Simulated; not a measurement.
LiBr: from a first guess to the relaxed wurtzite type

First guess:

```
CELL_PARAMETERS angstrom
4.01704 0.00000 0.00000
-2.00852 3.47886 0.00000
0.00000 0.00000 6.54778
ATOMIC_POSITIONS crystal
Li 0.33333 0.66667 0.00000
Li 0.66667 0.33333 0.50000
Br 0.33333 0.66667 0.37600
Br 0.66667 0.33333 0.87600
```

Computed with DFT, PBE, PAW with the program's default frozen-core files, scalar-relativistic.

Cell and atoms relax within the symmetry of the start on a 10×10×5 k mesh with 0.05 eV Fermi–Dirac smearing.

The start is built from a prototype, known or not as a phase of this compound; the cutoff is 420 eV.

(1) What is the pressure of the first guess?

(2) What does it relax to?

(3) How much energy does the relaxation release?

## Answers

(1) 2.84 GPa.

(2) a = 4.192 Å, b = 4.192 Å, c = 6.744 Å, α = 90.00°, β = 90.00°, γ = 120.00° (conventional cell), 25.66 Å³ per atom:
```
CELL_PARAMETERS angstrom
4.19198 0.00000 0.00000
-2.09599 3.63036 0.00000
0.00000 0.00000 6.74397
ATOMIC_POSITIONS crystal
Li 0.33333 0.66667 0.99825
Li 0.66667 0.33333 0.49825
Br 0.33333 0.66667 0.37775
Br 0.66667 0.33333 0.87775
```

(3) 22 meV/atom.

Timing: the run behind this (4 atoms in its input) needed 28 s (wall time) on one thread (processor not recorded). The program was a development build.
